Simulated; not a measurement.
## Notes on CsCdBr₃

```
CELL_PARAMETERS angstrom
3.95417 6.84882 0.00000
-3.95417 6.84882 0.00000
0.00000 0.00000 6.76745
ATOMIC_POSITIONS crystal
Cd 0.00000 0.00000 0.00000
Cd 0.00000 0.00000 0.50000
Br 0.15300 0.15300 0.25000
Br 0.84700 0.30600 0.75000
Br 0.69400 0.15300 0.25000
Br 0.84700 0.84700 0.75000
Br 0.15300 0.69400 0.25000
Br 0.30600 0.84700 0.75000
Cs 0.33330 0.33340 0.75000
Cs 0.66660 0.66670 0.25000
```

Method: r2SCAN, no spin polarisation; PAW, plane waves to 500 eV, 4×4×4 Γ-centred mesh, fermi-dirac occupations (width 0.017 eV), atoms fixed.

Is it stable against the elements?

-1.46 eV an atom against the elements' usual phases (free molecules for gases, crystals otherwise, with no correction for O₂ or N₂), so it is bound against them; other compounds may still compete. Relaxing would lower it.

How is the charge shared?

Bader charges in e: Cs +0.89, Cd +1.07, Br -0.66. In the mean Cd gives up most and Br takes most.

Is the cell too large or too small?

The pressure is 2.0 GPa (compression positive), so with the atoms held at these fractions the cell would first expand; the forces are large, so a full relaxation may end otherwise.

What do density and ELF say about some of the short contacts?

Cd–Br at 2.69 Å: least valence density 0.32 e/Å³ and ELF 0.19 there. Cs–Br at 3.96 Å: least valence density 0.04 e/Å³ and ELF 0.02 there, so no covalent bond. These are pseudo-fields; inside the PAW spheres they differ from the all-electron ones.

What is the character of the valence top and the conduction bottom?

Within 0.7 eV of the edges, the states project mainly on Br p (96 %) below the gap and on Cd s (49 %), Br p (21 %) and Cs s (12 %) above it.

What is the band gap?

The gap is 3.95 eV, direct at the points sampled.

Which atom feels the largest force, and which way?

The largest is on Br6 (and as large on other atoms): 1.02 eV/Å, components (0.00, -1.02, 0.00). It makes 141° with the line to a nearest neighbour, Cd1 at 2.69 Å, pointing away from it.

Origin: a known structure type with other elements, at an estimated volume, so it need not be a known compound.

Run time: the run behind this (10 atoms in its input) took 2.9 min of wall time on one thread (processor not recorded). The program was a development build.
